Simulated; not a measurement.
**Calculated with an electronic-structure code: La2Se3, single run**

Run with:

```bash
dft run input.yaml --threads 1 --pin off --max-ram 2560MiB --backend cpu --events-out ev --progress --plain --runs-dir out
```

input.yaml:

```yaml
crystal:
  lattice:
    - [2.116212, 3.665383, 0.0]
    - [-2.116212, 3.665383, 0.0]
    - [-2.116212, 1.221791, 10.02196]
  atoms:
    - { symbol: La, position: [0.718, 0.564, 0.154] }
    - { symbol: Se, position: [0.818, 0.364, 0.454] }
    - { symbol: Se, position: [0.525, 0.95, 0.575] }
    - { symbol: La, position: [0.242, 0.516, 0.726] }
    - { symbol: Se, position: [0.0, 0.0, 0.0] }
  symmetry: { tolerance: 0.0003 }
kpoints:
  mp_grid: { grid: [5, 5, 5], shift: [0, 0, 0] }
magnetization:
  spin_polarized: false
scf:
  occupations: { method: methfessel_paxton, width: 0.025 }
hamiltonian:
  pseudopotentials: { kind: paw }
  xc: pbe
  dispersion: d3bj
basis:
  ecutwfc: 420
output:
  forces: true
  stress: true
  eigenvalues: true
```

Origin of the cell: a known structure type with other elements, at an estimated volume, so it need not be a known compound.

Output (shortened):

```
Warning: crystal.lattice misses the space group found at crystal.symmetry.tolerance 3.0e-4 in a digit that the deck types, which is why this is a warning: making the lattice exact moves one o […]
Pseudopotentials: kind: paw
Pseudopotential: La, paw, valence charge 11, recommended cutoff 420 eV (normal), La.paw
Pseudopotential: Se, paw, valence charge 16, recommended cutoff 420 eV (normal), Se.paw
Functional definition: PBE
  exchange = pbe_x(kappa = kappa, mu = beta*pi^2/3)
  correlation = pbe_c(beta = beta)
Crystal: 5 atoms, lattice volume = 155.475 Å³
Basis set: ecut = 420 eV, 3045 PW (Γ), exchange–correlation on 60×60×144 points (8 copies of the dense FFT grid, shifted against one another)
Bands: 42, of which v1, the nominal top of the filled ones, is band 35 counted from 1 (34 counted from 0)
Symmetry: 6 space group operations
Space group: R3m (ITA 160), of the structure as read, at distance tolerance 1.6e-3 Å
[… 5 lines left out …]
Initial density: superposition of atomic densities (neutral atoms: chi_scale 0, normalization atom), corrected by the library's trained network
Functional: x = pbe(κ = 0.804, μ = 0.219515), c = pbe(β = 0.066725)
SCF iter   1: F=—  HF=-28913.371150 eV  Δρ=6.16e-3  dr2=2.67e-1
SCF iter   2: F=—  HF=-28913.366154 eV  S|Δr|=    0.00e0  Δρ=4.90e-3  dr2=3.19e-1  defer=47
SCF iter   3: F=—  HF=-28913.351000 eV  S|Δr|=    0.00e0  Δρ=1.86e-3  dr2=2.03e-2  defer=47
SCF iter   4: F=—  HF=-28913.350749 eV  S|Δr|=    0.00e0  Δρ=8.16e-4  dr2=3.32e-3  defer=28
SCF iter   5: F=—  HF=-28913.351049 eV  S|Δr|=    0.00e0  Δρ=4.65e-4  dr2=1.05e-3  defer=45
SCF iter   6: F=—  HF=-28913.351016 eV  S|Δr|=    0.00e0  Δρ=2.03e-4  dr2=5.28e-4  defer=45
SCF iter   7: F=—  HF=-28913.351018 eV  S|Δr|=    0.00e0  Δρ=1.37e-4  dr2=2.73e-4  defer=45
SCF iter   8: F=—  HF=-28913.351013 eV  S|Δr|=    0.00e0  Δρ=7.98e-5  dr2=8.88e-5  defer=45
SCF iter   9: F=—  HF=-28913.351002 eV  S|Δr|=    0.00e0  Δρ=3.17e-5  dr2=6.44e-6  defer=45
SCF iter  10: F=—  HF=-28913.351003 eV  S|Δr|=    0.00e0  Δρ=1.62e-5  dr2=1.55e-6  defer=45
SCF iter  11: F=—  HF=-28913.351003 eV  S|Δr|=    0.00e0  Δρ=8.81e-6  dr2=4.42e-7  defer=45
SCF iter  12: F=—  HF=-28913.351003 eV  S|Δr|=    0.00e0  Δρ=5.78e-6  dr2=1.97e-7  defer=45
SCF iter  13: F=-28913.351003 eV  HF=-28913.351003 eV  S|Δr|=    0.00e0  Δρ=3.08e-6  dr2=4.37e-8
SCF 1 converged in 13 iterations: F = -28913.351003 eV  dr2 = 4.37e-8
SCF converged after 13 iterations
Stability not checked: this state was not tested for a lower state beside it, because cold or Methfessel-Paxton smearing, or corrected tetrahedra, fill the levels in a way that the test cannot read (fill_not_monotonic; […]
Free energy (F): -28913.351003 eV
Harris-Foulkes:  -28913.351003 eV  (|F-HF|=3.24e-8)
Internal energy: -28913.350887 eV  (E = F + TS)
E sigma→0 (E₀):  -28913.350974 eV
Entropy (-TS):   -0.000116 eV (-0.023 meV/atom)
Fermi energy:    9.579902 eV
--- Per-component energies (eV) ---
  E_band       = -1233.109260
  E_kinetic    = 744.357905
  E_local      = -9513.757592  (includes V_loc(G=0)·N_el)
  E_nonlocal   = -1592.920238
  E_hartree    = 4596.399966
  E_xc         = -592.810856
  E_vxc        = -591.640769  (∫ρ·V_xc dr)
  E_paw        = -16568.439482  (= ΣΔE_a)
  E_vpaw       = 528.058917  (= ΣTr[D̂ρ^β])
  E_aug_tail   = -0.001778  (compensation charges beyond the density's cutoff)
  E_ewald      = -5984.379417
  E_disp       = -1.799394  (pairwise vdW)
  E_smearing   = -0.000116  (= −TS)
  Σ components = -28913.351003   (vs F -28913.351003, Δ=0.00e0)
--- Forces (eV/Å), atoms counted from 1 ---
  atom   1  La     0.000000    -0.000000     1.587819
  atom   2  Se    -0.000000     0.000000    -2.345890
  atom   3  Se     0.000000    -0.000000     1.909853
  atom   4  La     0.000000    -0.000000     0.109915
  atom   5  Se    -0.000000     0.000000    -1.262091
  max |Σ_I F_I| component: 3.94e-4 eV/Å
--- Stress (GPa, compression-positive) ---
        7.159769       0.000000      -0.000000
        0.000000       7.159769       0.000002
       -0.000000       0.000002      -6.208444
  P = ⅓ Tr σ = 2.7037 GPa (27.037 kbar)
```

Caveats: no spin-orbit coupling, though heavy elements are present; the k mesh is coarse if the cell is a metal.

The run took 26 s of wall time on 1 CPU thread(s) of a shared host, from the program's own first density.
